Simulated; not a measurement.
# Two states of GdNi$_{3}$

```
Gd Ni
1.0
     0.00000    3.34572    3.34572
     3.34572    0.00000    3.34572
     3.34572    3.34572    0.00000
Gd Ni
1 3
Direct
  0.00000 0.00000 0.00000
  0.50000 0.50000 0.50000
  0.25000 0.25000 0.25000
  0.75000 0.75000 0.75000
```

Level: PBE; 420 eV; 6×6×6 Γ-centred mesh; fermi-dirac occupations (width 0.1 eV); the program, fixed geometry.

State A: no moments (no spin polarisation). State B: Gd1 up (collinear spin).

Question: Which state is lower, and how do they differ?

Answer: State B is lower by 1909.0 meV an atom at zero smearing; in free energy at this smearing B lies -1810.2 meV an atom from A.

```
state  free energy (meV/atom)  largest moment in a small sphere (μB)  net moment (μB/cell)  gap on mesh (eV)  pressure (GPa)  largest force (eV/Å)
    A                  1810.2                                   0.00                  0.00             metal           -15.9                  0.00
    B                     0.0                                   6.94                  7.21             metal           -15.4                  0.00
```

Origin: a known structure type with other elements, at an estimated volume, so it need not be a known compound. Caveats: atoms or cell far from equilibrium; f shells without a U or exact exchange are poorly placed; open f shell without moments.

Cost: of two timed runs behind this (inputs of 4 atoms), the shorter needed 17 s of wall time and the longer 44 s, on one thread of Arm Neoverse V2. Launch command: `dft run input.yaml --threads 1 --pin off --max-ram 2560MiB --backend cpu --events-out ev --progress --plain --runs-dir out`. The hosts were shared with other jobs. The program was a development build.
